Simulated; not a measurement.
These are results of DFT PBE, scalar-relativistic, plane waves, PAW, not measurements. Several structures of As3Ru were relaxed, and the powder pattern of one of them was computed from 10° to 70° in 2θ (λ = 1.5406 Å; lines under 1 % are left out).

Cu Kα1 powder pattern (kinematic, no thermal factors).
```csv
2θ (°),relative intensity
23.96,2
39.63,100
57.29,17
```

**Question.** Which structure gives it?
A.

Space group Pm-3m (No. 221). a = 4.827 Å, b = 4.827 Å, c = 4.827 Å, α = 90.00°, β = 90.00°, γ = 90.00°
```tsv
atom	site	symmetry	x	y	z
As	3c	4/mm.m	0.0000	0.5000	0.5000
Ru	1b	m-3m	0.5000	0.5000	0.5000
```

B.

Space group Fm-3m (No. 225). a = 6.428 Å, b = 6.428 Å, c = 6.428 Å, α = 90.00°, β = 90.00°, γ = 90.00°
```json
{"atom": "As", "site": "4b", "symmetry": "m-3m", "x": "0.5000", "y": "0.0000", "z": "0.0000"}
{"atom": "As", "site": "8c", "symmetry": "-43m", "x": "0.2500", "y": "0.7500", "z": "0.7500"}
{"atom": "Ru", "site": "4a", "symmetry": "m-3m", "x": "0.0000", "y": "0.0000", "z": "0.0000"}
```

C.

Space group Cmcm (No. 63). a = 8.381 Å, b = 11.154 Å, c = 4.013 Å, α = 90.00°, β = 90.00°, γ = 90.00°
```tsv
atom	site	symmetry	x	y	z
As	4c	m2m	0.5000	0.2604	0.2500
As	8g	..m	0.3046	0.0974	0.2500
Ru	4c	m2m	0.5000	0.9182	0.2500
```

**Answer.** B. Its strongest line, at 2θ = 39.63°, has d = λ/(2 sin θ) = 2.273 Å and is the (2 2 0) reflection of the conventional Fm-3m cell with a = 6.428 Å. The others have their strongest lines at 18.4° (A); 13.2° (C).

The cells needn't be stable.
